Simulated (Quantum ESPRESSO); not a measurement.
An input for Quantum ESPRESSO 7.5 (SnSO):

Contents of run.py:

```python
import numpy as np
from ase.calculators.espresso import Espresso, EspressoProfile
from ase.io import read

atoms = read('SnSO.cif')

input_data = {
    'control': {'calculation': 'scf', 'prefix': 'pwscf', 'outdir': './tmp', 'tprnfor': True, 'tstress': True, 'disk_io': 'low', 'nstep': 30},
    'system': {'ecutwfc': 45.0, 'ecutrho': 360.0, 'nbnd': 20, 'input_dft': 'revpbe', 'occupations': 'smearing', 'smearing': 'gaussian', 'degauss': 0.00999582, 'vdw_corr': 'grimme-d3', 'dftd3_version': 4},
    'electrons': {'conv_thr': 6e-10, 'electron_maxstep': 75, 'mixing_beta': 0.5, 'degauss': 0.01},
}
pseudopotentials = {'Sn': 'sn_pbe_v1.4.uspp.F.UPF', 'O': 'o_pbe_v1.2.uspp.F.UPF', 'S': 's_pbe_v1.4.uspp.F.UPF'}
profile = EspressoProfile(command='pw.x', pseudo_dir='pseudo')
dft = Espresso(profile=profile, input_data=input_data, pseudopotentials=pseudopotentials, kpts=(4, 4, 4), koffset=(0, 0, 0))
atoms.calc = dft

from ase.optimize import FIRE
from ase.filters import FrechetCellFilter
done = FIRE(FrechetCellFilter(atoms), trajectory='opt.traj').run(fmax=0.02, steps=30)
print('converged', done)
print('cell (A)', np.round(atoms.cell.cellpar(), 5))
print(f'energy {atoms.get_potential_energy():.8f} eV')
print('forces (eV/A)')
print(np.round(atoms.get_forces(), 6))
print('stress (eV/A^3, Voigt)')
print(np.round(atoms.get_stress(), 8))
print(f'Fermi level {dft.get_fermi_level():.4f} eV')
```

SnSO.cif

```cif
data_SnSO
_cell_length_a 7.38813828
_cell_length_b 7.17673402
_cell_length_c 2.96071791
_cell_angle_alpha 82.30976660
_cell_angle_beta 74.29102982
_cell_angle_gamma 23.39920358
_space_group_name_H-M_alt 'P1'
_space_group_name_Hall 'P 1'
_space_group_IT_number 1
loop_
_space_group_symop_operation_xyz
'x,y,z'
loop_
_atom_site_label
_atom_site_type_symbol
_atom_site_symmetry_multiplicity
_atom_site_Wyckoff_symbol
_atom_site_fract_x
_atom_site_fract_y
_atom_site_fract_z
_atom_site_occupancy
Sn1 Sn 1 a 0.0042705000 0.0042705000 0.9957295000 1
S1 S 1 a 0.3363454900 0.3363454900 0.6636545100 1
O1 O 1 a 0.6593859800 0.6593859800 0.3406140200 1
```

Potentials or basis: GBRV 1.5 PBE.

Command:

```bash
$ OMP_NUM_THREADS=1 python run.py
```

Q: What does the program do with it?

A: The run stopped without a result. It printed:

Output:

```text
Traceback (most recent call last):
  File "<dir>", line 19, in <module>
  File "ase/optimize/optimize.py", line 506, in run
  File "ase/optimize/optimize.py", line 375, in run
  File "ase/optimize/optimize.py", line 322, in irun
  File "ase/filters.py", line 31, in get_gradient
  File "ase/filters.py", line 602, in get_forces
  File "ase/atoms.py", line 2050, in get_stress
  File "ase/abc.py", line 34, in get_stress
  File "ase/calculator.py", line 517, in get_property
  File "ase/genericfileio.py", line 336, in calculate
  File "ase/espresso.py", line 86, in execute
  File "ase/genericfileio.py", line 104, in run
  File "python3.12/subprocess.py", line 413, in check_call
subprocess.CalledProcessError: Command '['pw.x', '-in', 'espresso.pwi']' returned non-zero exit status 1.
```

espresso.pwo:

```text
This program is part of the open-source Quantum ESPRESSO suite
     for quantum simulation of materials; please cite
         "P. Giannozzi et al., J. Phys.:Condens. Matter 21 395502 (2009);
         "P. Giannozzi et al., J. Phys.:Condens. Matter 29 465901 (2017);
         "P. Giannozzi et al., J. Chem. Phys. 152 154105 (2020);
     in publications or presentations arising from this work. More details at

 %%%%%%%%%%%%%%%%%%%%%%%%%%%%%%%%%%%%%%%%%%%%%%%%%%%%%%%%%%%%%%%%%%%%%%%%%%%%%%
     Error in routine  read_namelists (1):
      bad line in namelist &electrons: "   degauss          = 0.01" (error could be in the previous line)
 %%%%%%%%%%%%%%%%%%%%%%%%%%%%%%%%%%%%%%%%%%%%%%%%%%%%%%%%%%%%%%%%%%%%%%%%%%%%%%

     stopping ...
```

Timing: the revPBE+D3(BJ) cell relaxation behind this (3 atoms in its input) lasted 0.65 s of wall time on one thread of Intel Xeon Platinum 8488C (Sapphire Rapids). The host was shared with other jobs.
